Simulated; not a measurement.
**RaS (WC type): equation of state and elastic constants**

The task here is to estimate one member of a computed series from the others.

Method: DFT PBE, scalar-relativistic, plane waves, PAW.

1 further run of the same task is left out (it didn't finish).

**The starting structure**

The structure is hexagonal, space group P-6m2 (No. 187). The conventional cell has a = 4.494 Å, b = 4.494 Å, c = 4.087 Å, α = 90.00°, β = 90.00°, γ = 120.00°. Ra (site symmetry -6m2) is surrounded by 6 S at 3.30 Å. S (site symmetry -6m2) is surrounded by 6 Ra at 3.30 Å.

Structure file:

```
CELL_PARAMETERS angstrom
4.49437 0.00000 0.00000
-2.24719 3.89224 0.00000
0.00000 0.00000 4.08741
ATOMIC_POSITIONS crystal
Ra 0.00000 0.00000 0.00000
S 0.66667 0.33333 0.50000
```

This cell comes from an earlier session at PBE: 35.751 Å³/atom at 0.00 GPa, on a 6×6×6 mesh.

Volume factors to run: 0.980, 1.020, 0.960, 1.040, 1.070, 1.100, 0.945.

Set-up of the first run:

File input.yaml:

```yaml
crystal:
  lattice:
    - [4.464210083, -1.0e-10, 0.0]
    - [-2.2321050414, 3.8661193398, 0.0]
    - [0.0, 0.0, 4.0599767288]
  atoms:
    - { symbol: Ra, position: [0.0, 0.0, 0.0] }
    - { symbol: S, position: [0.6666666667, 0.3333333333, 0.5] }
basis:
  ecutwfc: 600
  ecutrho_ratio: 5
kpoints:
  mp_grid: { grid: [6, 6, 6] }
hamiltonian:
  xc: pbe
scf:
  occupations: { method: gaussian, width: 0.05 }
output:
  forces: true
  stress: true
  eigenvalues: true
relax:
  f_tol: 0.01
  max_steps: 40
  cell: { stress_tol: 0.1, fix: [volume] }
```

Among the steps run: Volume × 0.980; Scaling the volume by 1.020; At 0.960 of the relaxed volume; At 1.040 of the relaxed volume; Volume × 1.070; Scaling the volume by 1.100; Scaling the volume by 0.945.

One of the session's tables, all rows but one given; the rest of the session is left out.

It belongs to the step «Energy and pressure against volume». 

| volume (Å³/atom) | energy (meV/atom) | pressure (GPa) | gap (eV) |
| --- | --- | --- | --- |
| 33.785 | 13.14 | 2.25 | 2.02 |
| 34.321 | 6.76 | 1.58 | 2.03 |
| 35.036 | 1.61 | 0.74 | 2.03 |
| 35.751 | 0.00 | 0.00 | 2.03 |
| 36.466 | 1.56 | -0.69 | 2.01 |
| 37.181 | 5.96 | -1.28 | 1.98 |
| 38.253 | ? | ? | ? |
| 39.326 | 33.64 | -2.76 | 1.88 |

Estimate the missing values for volume (Å³/atom) = 38.253.

Worked estimate for «energy (meV/atom)». A straight line through the neighbours (37.181, 5.96) and (39.326, 33.64) gives 5.96 + (33.64 − 5.96) × (38.253 − 37.181) / (39.326 − 37.181) = 19.79; a parabola fitted to 3 rows on both sides gives 17.08.

As computed: energy (meV/atom): 17.34; pressure (GPa): -2.09; gap (eV): 1.94. In «energy (meV/atom)» the line misses by +2.45 and the parabola by -0.26.

Wall time of the runs with 2 atoms in the input, where recorded: PBE fixed-volume relaxation (7 runs), 13 to 22 s each; PBE single point, 38 s; PBE elastic-constant run, 1.7 min. They ran on 2 threads (processor not recorded). This isn't a like-for-like benchmark. The program was a development build.
